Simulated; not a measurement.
**CaBeSb: reading a single point**

```yaml
crystal:
  lattice:
    - [4.39209, -0.09748, 0.03423]
    - [-2.28047, 3.83120, -0.02176]
    - [0.07699, -0.01205, 10.07649]
  atoms:
    - { symbol: Sb, position: [0.24356, 0.63310, 0.25817] }
    - { symbol: Sb, position: [0.71769, 0.37489, 0.73286] }
    - { symbol: Be, position: [0.24603, 0.61995, 0.71337] }
    - { symbol: Be, position: [0.67319, 0.28310, 0.25438] }
    - { symbol: Ca, position: [0.01292, 0.05328, 0.02518] }
    - { symbol: Ca, position: [0.04965, 0.06523, 0.48356] }
```

Single point with r2SCAN, no spin polarisation. Cutoff 500 eV, PAW datasets, 5×5×2 (shifted by 0.5, 0.5, 0.5 steps) k mesh, methfessel-paxton filling (width 0.1534 eV).

Question: Is there a gap?

Answer: It is a metal, with about 3.6 states/eV a cell as the mean within 0.25 eV of the Fermi level.

Question: What is the formation energy?

Answer: -0.02 eV an atom against the elements' usual phases (free molecules for gases, crystals otherwise, with no correction for O₂ or N₂), too near zero to call. Relaxing would lower it.

Question: Where is the largest force?

Answer: The largest is on Be3: 6.31 eV/Å, components (5.44, 3.19, -0.23). It makes 175° with the line to a nearest neighbour, Sb2 at 1.98 Å, pointing away from it.

Question: Is the cell too large or too small?

Answer: The pressure is -1.7 GPa (compression positive), so with the atoms held at these fractions the cell would first shrink; the forces are large, so a full relaxation may end otherwise. The principal stresses -7.7, -5.3, 7.9 GPa differ, so its shape would change too.

Origin: a known structure type with other elements, at an estimated volume, so it need not be a known compound. Caveats: the k mesh is coarse if the cell is a metal; atoms or cell far from equilibrium; wide smearing.

Cost: the run behind this (6 atoms in its input) took 48 s of wall time on one thread (processor not recorded). The program was a development build.
